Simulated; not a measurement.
LaCuSeO: reading a single point

```xyz
8
Lattice="4.2024 -0.0192 0.0046 -0.0192 4.1579 -0.0420 0.0099 -0.0909 8.7937" Properties=species:S:1:pos:R:3 pbc="T T T"
Cu    0.9418    3.1321    4.3256
Cu    3.0601    1.0074    4.4311
La    0.9643    1.0149    1.1963
La    3.1442    3.0106    7.4720
Se    1.2582    0.9765    5.8803
Se    3.2296    3.0523    2.9575
O     1.0501    3.0033    0.0516
O     3.1506    1.0265    8.7039
```

The numbers come from plane-wave PAW DFT: r2SCAN, collinear spin, 500 eV, 4×4×2 (shifted by 0, 0.5, 0.5 steps) k points, fermi-dirac occupations (width 0.1 eV). Nothing was relaxed.

The state carries no moments; the state need not be the lowest.

**Band edges.** Within 0.7 eV of the edges, the states project mainly on Cu d (52 %) and Se p (37 %) below the gap and on La d (35 %) and La f (28 %) above it.
**Electronic structure.** The gap on the k mesh is 2.12 eV; the mesh may miss the band edges, so the true gap of this level can be smaller.
**Stress.** The pressure is -4.4 GPa (compression positive), so with the atoms held at these fractions the cell would first shrink; the forces are large, so a full relaxation may end otherwise. The principal stresses -6.2, -4.7, -2.2 GPa differ, so its shape would change too.
**Contacts.** La–O at 2.30 Å: least valence density 0.54 e/Å³ and ELF 0.26 there. Cu–Se at 2.31 Å: least valence density 0.53 e/Å³ and ELF 0.26 there. Both are smooth PAW fields, read partly inside the augmentation spheres.
**Forces.** The largest is on O7: 1.14 eV/Å, components (-0.10, 1.01, -0.52). It makes 173° with the line to a nearest neighbour, La3 at 2.30 Å, pointing away from it.

Origin: a strained cell with displaced atoms, so it need not be a known compound. Caveats: the input typed no starting moments; an odd or shifted mesh can miss the band edges, so this level's true gap may be smaller; f levels without a U or exact exchange are poorly placed.

The run behind this (8 atoms in its input) took 46 s on one thread (processor not recorded). The program was a development build.
